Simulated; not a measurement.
All numbers below come from DFT PBE, scalar-relativistic, plane waves, PAW. Cutoff 420 eV, Γ-centred meshes of about 0.25 Å⁻¹ or finer for metals and 0.3 Å⁻¹ for insulators (2π included), Gaussian smearing. No spin polarisation.

All energies are static (0 K, no zero-point motion).

Compare these two cells of Be₃CdO₄, each relaxed at this level.

A.

```cif
data_structure
_symmetry_space_group_name_H-M 'Pm'
_symmetry_Int_Tables_number 6
_cell_length_a 4.6119
_cell_length_b 2.8344
_cell_length_c 5.9670
_cell_angle_alpha 90.000
_cell_angle_beta 92.033
_cell_angle_gamma 90.000
_cell_volume 77.95
loop_
_atom_site_label
_atom_site_type_symbol
_atom_site_symmetry_multiplicity
_atom_site_Wyckoff_symbol
_atom_site_fract_x
_atom_site_fract_y
_atom_site_fract_z
_atom_site_occupancy
Be1 Be 1 a 0.06745 0.00000 0.96622 1
Be2 Be 1 b 0.54437 0.50000 0.89907 1
Be3 Be 1 a 0.54969 0.00000 0.27138 1
Cd1 Cd 1 b 0.09622 0.50000 0.47935 1
O1 O 1 a 0.70151 0.00000 0.94599 1
O2 O 1 b 0.20312 0.50000 0.84072 1
O3 O 1 a 0.21185 0.00000 0.21058 1
O4 O 1 b 0.64165 0.50000 0.37723 1
```

B.

```cif
data_structure
_symmetry_space_group_name_H-M 'R3:H'
_symmetry_Int_Tables_number 146
_cell_length_a 6.6454
_cell_length_b 6.6454
_cell_length_c 7.3878
_cell_angle_alpha 90.000
_cell_angle_beta 90.000
_cell_angle_gamma 120.000
_cell_volume 282.54
loop_
_atom_site_label
_atom_site_type_symbol
_atom_site_symmetry_multiplicity
_atom_site_Wyckoff_symbol
_atom_site_fract_x
_atom_site_fract_y
_atom_site_fract_z
_atom_site_occupancy
Be1 Be 9 b 0.00922 0.23024 0.37986 1
Cd1 Cd 3 a 0.00000 0.00000 0.79799 1
O1 O 3 a 0.00000 0.00000 0.32138 1
O2 O 9 b 0.25030 0.93903 0.58035 1
```

Problem. Which form is favoured at zero pressure, and by what margin per atom?

Solution. A is lower, by 24 meV/atom. A has space group Pm (No. 6), 9.7 Å³/atom and a gap of 1.67 eV on its mesh; B has space group R3 (No. 146), 11.8 Å³/atom and a gap of 2.27 eV. Counting O atoms around Be and Cd (those within 1.25 times the shortest such distance or 1.15 times the sum of covalent radii; a plus sign parts nearer from farther groups; a slash parts the counts of unlike sites), A has Be 3/4, Cd 4+1 and B has Be 3, Cd 6. The denser one is the lower, and pressure would at first widen the difference. In A, Be on its first site has 1 O at 1.58 Å and 3 O at 1.69–1.73 Å; Cd has 4 O at 2.16–2.22 Å and 1 O at 2.61 Å; O on its first site has 3 Be at 1.61–1.69 Å and 1 Be at 2.09 Å; 5 more sites not described. In B, Be has 3 O at 1.55–1.56 Å, 2 Be at 2.60 Å and 1 Cd at 2.68 Å; Cd is surrounded by 3 O at 2.30 Å, 3 O at 2.49 Å and 3 Be at 2.68 Å; O on a site of symmetry 3 is surrounded by 3 Be at 1.56 Å; 1 more site not described. Both come from trial cells of a structure search, whose lowest cell (Ama2, 9.7 Å³/atom) lies 99 meV/atom below the lower of the two.

Kohn–Sham gaps at this level usually fall short of measured ones. Cells relaxed within their symmetry can be saddle points. Some candidate types were left out of the draw beforehand, so a known form may be missing.

Time and hardware: 3 of the runs behind this (PBE cell relaxation; inputs of 8 to 16 atoms) took 25 to 95 s of wall time each, on one thread of Intel Xeon 6975P-C (Granite Rapids). Launch command: `dft run input.yaml --threads 1 --pin off --max-ram 2560MiB --backend cpu --events-out ev --progress --plain --runs-dir out`. The hosts were shared, and the program was a development build.
